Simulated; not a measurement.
input.yaml

```yaml
crystal:
  lattice:
    - [0.0, 2.0461652768, 2.0461652768]
    - [2.0461652768, 0.0, 2.0461652768]
    - [2.0461652768, 2.0461652768, 0.0]
  atoms:
    - { symbol: Ta, position: [0.0, 0.0, 0.0] }
hamiltonian:
  xc: r2scan
  pseudopotentials:
    kind: paw
    paw:
      Ta: "pseudopotentials/Ta.paw"
basis:
  ecutwfc: 500
  fft_grid_basis: typed
kpoints:
  mp_grid: { grid: [14, 14, 14], shift: [0, 0, 0] }
magnetization:
  spin_polarized: false
scf:
  occupations: { method: fermi_dirac, width: 0.1 }
  lower_state_search: "off"
output:
  stress: true
```

Output

```
Engine: dft, x86_64-unknown-linux-gnu
Pseudopotentials: kind: paw
Pseudopotential: Ta, paw, valence charge 13, recommended cutoff 500 eV (meta_gga) 
Functional definition: r2SCAN
  parameter k0 = 0.174
  parameter k1 = 0.065
  parameter a1 = 4.9479
  exchange = r2scan_x(k0 = k0, k1 = k1, a1 = a1)
  correlation = r2scan_c
Crystal: 1 atoms, lattice volume = 17.134 Å³
Basis set: ecut = 500 eV, 411 PW (Γ), exchange–correlation on 96×96×96 points (64 copies of the dense FFT grid, shifted against one another)
Bands: 11, of which v1, the nominal top of the filled ones, is band 7 counted from 1 (6 counted from 0)
Symmetry: 48 space group operations
Space group: Fm-3m (ITA 225), of the structure as read, at distance tolerance 2.6e-5 Å
k-points: 104 of 2744
Non-local potential: Ta, projectors of the file, l = 0: 3, l = 1: 2, l = 2: 2, l = 3: 1
PAW form: soft (Blöchl's): semilocal exchange-correlation on the pseudo side does not see the compensation charge
PAW frozen core: Ta, regenerated for the run's functional (the file was generated under x = pbe(κ = 0.804, μ = 0.2195149727645171), c = pbe(β = 0.06672455060314922))
PAW one-centre angular grid: Ta, 590 points (default); XC on 160 Gauss nodes
Initial density: superposition of atomic densities (neutral atoms: chi_scale 0, normalization atom), corrected by the library's trained network
Initial wavefunctions: pseudopotential atomic-orbital guess
Functional: x = r2scan, c = r2scan; τ floored in thin density (d = 2e-4 eV/Å³)
SCF iter   1: F=-9944.007066 eV  HF=-9943.982638 eV  |F-HF|=2.44e-2  |Δ(HF+E_count)|=         —  Δρ=6.95e-3  dr2=2.40e-3  dr2_τ=2.05e-2  ethr=1.77e-3  ⟨swp⟩=5.8  Hψ=6821  notcnv=0
SCF iter   2: F=-9944.008747 eV  HF=-9944.007730 eV  |F-HF|=1.02e-3  |Δ(HF+E_count)|=   2.51e-2  Δρ=4.21e-3  dr2=9.19e-4  dr2_τ=2.41e-4  ethr=1.85e-5  ⟨swp⟩=2.6  Hψ=3076  notcnv=0  defer=1
SCF iter   3: F=-9944.008860 eV  HF=-9944.008873 eV  |F-HF|=1.25e-5  |Δ(HF+E_count)|=   1.14e-3  Δρ=4.22e-4  dr2=2.21e-5  dr2_τ=1.93e-5  ethr=7.07e-6  ⟨swp⟩=2.5  Hψ=1732  notcnv=0  defer=1
SCF iter   4: F=-9944.008868 eV  HF=-9944.008866 eV  |F-HF|=1.31e-6  |Δ(HF+E_count)|=   6.22e-6  Δρ=1.75e-4  dr2=2.21e-6  dr2_τ=8.74e-7  ethr=1.70e-7  ⟨swp⟩=2.7  Hψ=1889  notcnv=0  defer=1
SCF iter   5: F=-9944.008868 eV  HF=-9944.008868 eV  |F-HF|=1.33e-7  |Δ(HF+E_count)|=   1.36e-6  Δρ=7.26e-5  dr2=3.73e-7  dr2_τ=1.05e-7  ethr=1.70e-8  ⟨swp⟩=2.0  Hψ=1409  notcnv=0  defer=1
SCF iter   6: F=-9944.008868 eV  HF=-9944.008868 eV  |F-HF|=1.16e-8  |Δ(HF+E_count)|=   1.40e-7  Δρ=1.62e-5  dr2=1.89e-8  dr2_τ=9.24e-9  ethr=7.69e-10  ⟨swp⟩=4.9  Hψ=3712  notcnv=0
SCF 1 converged in 6 iterations: F = -9944.008868 eV  dr2 = 1.89e-8
SCF converged after 6 iterations
Free energy (F): -9944.008868 eV
Harris-Foulkes:  -9944.008868 eV  (|F-HF|=1.16e-8)
Internal energy: -9943.974856 eV  (E = F + TS)
E sigma→0 (E₀):  -9943.991862 eV
Entropy (-TS):   -0.034012 eV (-34.012 meV/atom)
Fermi energy:    20.028942 eV
--- Per-component energies (eV) ---
  E_band       = -101.609795
  E_kinetic    = 369.416296
  E_local      = -518.858617  (includes V_loc(G=0)·N_el)
  E_nonlocal   = 15.389781
  E_hartree    = 182.568064
  E_xc         = -205.233996
  E_vxc        = -223.171389  (∫ρ·V_xc dr)
  E_paw        = -8423.286058  (= ΣΔE_a)
  E_vpaw       = -120.763644  (= ΣTr[D̂ρ^β])
  E_aug_tail   = 0.000080  (compensation charges beyond the density's cutoff)
  E_vtau       = 11.241496  (kinetic-family band-sum trace: ∫τ·v_τ [+ j·A + Jᵃ·Aᵃ] dr)
  E_ewald      = -1363.214127
  E_core_change = -0.756280  (= ΣΔE_core)
  E_smearing   = -0.034012  (= −TS)
  E_closure    = -0.000000  (closes the sum)
  Σ components = -9944.008868   (vs F -9944.008868, Δ=0.00e0)
--- Stress (GPa, compression-positive) ---
       19.278928       0.000000      -0.000000
        0.000000      19.278928      -0.000000
        0.000000      -0.000000      19.278928
  P = ⅓ Tr σ = 19.2789 GPa (192.789 kbar)
```

Command:

```sh
dft run input.yaml --threads 1 --pin off --max-ram 3584MiB --backend cpu --events-out ev --progress --plain --runs-dir out
```

On 1 thread of Intel(R) Xeon(R) Platinum 8259CL CPU @ 2.50GHz (Skylake/Cascade Lake) (shared host) this took about 5.5 s of wall time and 5.4 s of CPU time.
